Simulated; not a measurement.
## Rigid-band transport of added carriers in RbLuSe2 (computed with an electronic-structure code)

Space group R-3m (No. 166), 4 atoms in the cell of the first input below: a = 8.247 Å, b = 8.247 Å, c = 8.247 Å, α = 28.95°, β = 28.95°, γ = 28.95°.

The volume is a measured one, the structure type a prototype's, with its volume kept and shape and atoms relaxed (pressure 0.6 GPa with this functional, without spin–orbit coupling). Functional: r2SCAN.

Spin–orbit coupling is left out. Kohn–Sham gap between the band edges found on a fine mesh: 2.32 eV.

Levels at points 0.012 Å⁻¹ about the band edges give the masses:

```yaml
crystal:
  lattice:
    - [2.0614175244, 1.1901599626, 7.896416764]
    - [-2.0614175244, 1.1901599626, 7.896416764]
    - [0.0, -2.3803199253, 7.896416764]
  atoms:
    - { symbol: Rb, position: [0.5, 0.5, 0.5] }
    - { symbol: Lu, position: [0.0, 0.0, 0.0] }
    - { symbol: Se, position: [0.2688254366, 0.2688254366, 0.2688254366] }
    - { symbol: Se, position: [0.7311745634, 0.7311745634, 0.7311745634] }
basis:
  ecutwfc: 500
  ecutrho_ratio: 4
kpoints:
  mp_grid: { grid: [10, 10, 10] }
hamiltonian:
  xc: r2scan
scf:
  occupations: { method: gaussian, width: 0.05 }
output:
  forces: true
  stress: true
  eigenvalues: true
  eigenstates:
    kpoints:
      - [0.0, 0.0, 0.0]
      - [0.003937017, -0.003937017, 0.0]
      - [-0.003937017, 0.003937017, 0.0]
      - [0.002273038, 0.002273038, -0.004546076]
      - [-0.002273038, -0.002273038, 0.004546076]
      - [0.015081045, 0.015081045, 0.015081045]
      - [-0.015081045, -0.015081045, -0.015081045]
      - [0.004391172, -0.001176611, -0.003214561]
      - [-0.004391172, 0.001176611, 0.003214561]
      - [0.013447801, 0.007880018, 0.010663909]
      - [-0.013447801, -0.007880018, -0.010663909]
      - [0.01227119, 0.01227119, 0.007449348]
      - [-0.01227119, -0.01227119, -0.007449348]
      - [0.012292423, 0.007746347, 0.006082367]
      - [-0.012292423, -0.007746347, -0.006082367]
      - [0.0, -0.5, -0.5]
      - [0.003937017, -0.503937017, -0.5]
      - [-0.003937017, -0.496062983, -0.5]
      - [0.002273038, -0.497726962, -0.504546076]
      - [-0.002273038, -0.502273038, -0.495453924]
      - [0.015081045, -0.484918955, -0.484918955]
      - [-0.015081045, -0.515081045, -0.515081045]
      - [0.004391172, -0.501176611, -0.503214561]
      - [-0.004391172, -0.498823389, -0.496785439]
      - [0.013447801, -0.492119982, -0.489336091]
      - [-0.013447801, -0.507880018, -0.510663909]
      - [0.01227119, -0.48772881, -0.492550652]
      - [-0.01227119, -0.51227119, -0.507449348]
      - [0.012292423, -0.492253653, -0.493917633]
      - [-0.012292423, -0.507746347, -0.506082367]
    de_dk: true
    e_range: [-1.759884365103, 1.760320570698]
```

```bash
dft run input.yaml --threads 4 --pin off --max-ram 9216MiB --backend cpu --events-out ev --progress --plain --runs-dir out
```

Time: 31 s on 4 threads of Arm Neoverse V1, on a shared host, peak memory 1 GiB.

Edges at k = (0.000, 0.000, 0.000) and (0.000, -0.500, -0.500); masses in electron masses along fixed Cartesian directions (which need not be the axes of a valley), negative for hole-like bands, for at most the three nearest levels of the same spin at these k-points, within 0.3 eV:

| edge | band | from the edge (meV) | degeneracy | x | y | z | 111 |
| --- | --- | --- | --- | --- | --- | --- | --- |
| valence | 1 | 0 | 2 | -0.715 | -0.715 | -2.429 | -1.044 |
| valence | 2 | 0 | 2 | -0.187 | -0.187 | -2.429 | -0.262 |
| conduction | 1 | 0 | 1 | 0.586 | 0.330 | 0.632 | 1.388 |

These curvatures agree with the slopes at the same points. They hold at the edge alone, and further out the bands need not be parabolic. Degenerate bands can be warped: each is named by its order in energy along a direction and has no mass tensor of its own.

The states of the whole zone with their velocity products:

```yaml
crystal:
  lattice:
    - [2.0614175244, 1.1901599626, 7.896416764]
    - [-2.0614175244, 1.1901599626, 7.896416764]
    - [0.0, -2.3803199253, 7.896416764]
  atoms:
    - { symbol: Rb, position: [0.5, 0.5, 0.5] }
    - { symbol: Lu, position: [0.0, 0.0, 0.0] }
    - { symbol: Se, position: [0.2688254366, 0.2688254366, 0.2688254366] }
    - { symbol: Se, position: [0.7311745634, 0.7311745634, 0.7311745634] }
basis:
  ecutwfc: 500
  ecutrho_ratio: 4
kpoints:
  mp_grid: { grid: [10, 10, 10] }
hamiltonian:
  xc: r2scan
scf:
  occupations: { method: gaussian, width: 0.05 }
output:
  forces: true
  stress: true
  eigenvalues: true
  states_by_energy: { minimum_broadening: 0.05 }
```

```bash
dft run input.yaml --threads 4 --pin off --max-ram 9216MiB --backend cpu --events-out ev --progress --plain --runs-dir out
```

Time: 17 min on 4 threads of Arm Neoverse V1, with other jobs on the host, peak memory 2.5 GiB.

From that table, at a constant relaxation time τ with Fermi–Dirac weights and rigid bands:

```json
{"T (K)": "600", "doping (cm⁻³)": "n 1e19", "μ − E_F (eV)": "1.038", "σ_xx/τ (10²⁰/Ω m s)": "0.00623", "S_xx (μV/K)": "-423", "Lorenz (10⁻⁸ V²/K²)": "1.89", "ħω_p,xx (eV)": "0.175"}
{"T (K)": "600", "doping (cm⁻³)": "p 1e19", "μ − E_F (eV)": "-1.027", "σ_xx/τ (10²⁰/Ω m s)": "0.00529", "S_xx (μV/K)": "436", "Lorenz (10⁻⁸ V²/K²)": "1.61", "ħω_p,xx (eV)": "0.161"}
{"T (K)": "600", "doping (cm⁻³)": "n 1e20", "μ − E_F (eV)": "1.172", "σ_xx/τ (10²⁰/Ω m s)": "0.0618", "S_xx (μV/K)": "-231", "Lorenz (10⁻⁸ V²/K²)": "1.95", "ħω_p,xx (eV)": "0.550"}
{"T (K)": "600", "doping (cm⁻³)": "p 1e20", "μ − E_F (eV)": "-1.156", "σ_xx/τ (10²⁰/Ω m s)": "0.0517", "S_xx (μV/K)": "242", "Lorenz (10⁻⁸ V²/K²)": "1.63", "ħω_p,xx (eV)": "0.503"}
{"T (K)": "600", "doping (cm⁻³)": "n 1e21", "μ − E_F (eV)": "1.409", "σ_xx/τ (10²⁰/Ω m s)": "0.577", "S_xx (μV/K)": "-83", "Lorenz (10⁻⁸ V²/K²)": "2.26", "ħω_p,xx (eV)": "1.681"}
{"T (K)": "600", "doping (cm⁻³)": "p 1e21", "μ − E_F (eV)": "-1.368", "σ_xx/τ (10²⁰/Ω m s)": "0.42", "S_xx (μV/K)": "73", "Lorenz (10⁻⁸ V²/K²)": "2.00", "ħω_p,xx (eV)": "1.434"}
{"T (K)": "900", "doping (cm⁻³)": "n 1e19", "μ − E_F (eV)": "0.926", "σ_xx/τ (10²⁰/Ω m s)": "0.00604", "S_xx (μV/K)": "-479", "Lorenz (10⁻⁸ V²/K²)": "1.90", "ħω_p,xx (eV)": "0.172"}
{"T (K)": "900", "doping (cm⁻³)": "p 1e19", "μ − E_F (eV)": "-0.906", "σ_xx/τ (10²⁰/Ω m s)": "0.00469", "S_xx (μV/K)": "485", "Lorenz (10⁻⁸ V²/K²)": "1.56", "ħω_p,xx (eV)": "0.152"}
{"T (K)": "900", "doping (cm⁻³)": "n 1e20", "μ − E_F (eV)": "1.116", "σ_xx/τ (10²⁰/Ω m s)": "0.06", "S_xx (μV/K)": "-285", "Lorenz (10⁻⁸ V²/K²)": "1.93", "ħω_p,xx (eV)": "0.542"}
{"T (K)": "900", "doping (cm⁻³)": "p 1e20", "μ − E_F (eV)": "-1.093", "σ_xx/τ (10²⁰/Ω m s)": "0.046", "S_xx (μV/K)": "289", "Lorenz (10⁻⁸ V²/K²)": "1.59", "ħω_p,xx (eV)": "0.475"}
{"T (K)": "900", "doping (cm⁻³)": "n 1e21", "μ − E_F (eV)": "1.391", "σ_xx/τ (10²⁰/Ω m s)": "0.567", "S_xx (μV/K)": "-119", "Lorenz (10⁻⁸ V²/K²)": "2.11", "ħω_p,xx (eV)": "1.666"}
{"T (K)": "900", "doping (cm⁻³)": "p 1e21", "μ − E_F (eV)": "-1.343", "σ_xx/τ (10²⁰/Ω m s)": "0.378", "S_xx (μV/K)": "112", "Lorenz (10⁻⁸ V²/K²)": "1.97", "ħω_p,xx (eV)": "1.360"}
```

**Question.** Which of the dopings listed at 600 K has the largest power factor S²σ/τ along x?

**Answer.** n 1e19: 1.1, p 1e19: 1, n 1e20: 3.3, p 1e20: 3, n 1e21: 4, p 1e21: 2.2 (10¹¹ W/m K² s), so n 1e21 cm⁻³, if τ is the same for all. Along z the largest is 1.9, for n 1e20 cm⁻³, as the crystal conducts unlike along its axes.

Caveats: melting, decomposition and changes of phase at these temperatures weren't checked; no scattering is computed, and the gap isn't corrected; no spin-orbit coupling, which matters for these elements; spin–orbit coupling, left out, splits the Se p valence bands by some tenths of an eV, so hole masses, degeneracies and p rows are those of the unsplit bands.

Along x, adding electrons raises σ/τ almost in proportion to their density, while the Seebeck coefficient falls as the chemical potential moves towards and into the conduction band. The power factor is a compromise between the two, so it gains little from n 1e20 to n 1e21, rising only from 3.3 to 4. The conduction minimum lies away from the zone centre and therefore has symmetry-equivalent valleys. These share the electrons and help to sustain the Seebeck coefficient at high density without requiring a heavy mass along x.

The states there are probably mainly Lu d, since the f shell of Lu³⁺ is full. The valence edge fits in-plane Se p orbitals, which overlap well within the LuSe2 layers but weakly across the Rb⁺ sheets, hence a hole mass of -2.429 along z against -0.715 and -0.187 in the plane.

As n 1e21 is the highest electron density listed, the calculation ranks the chosen dopings but doesn't locate the n-type optimum along x.
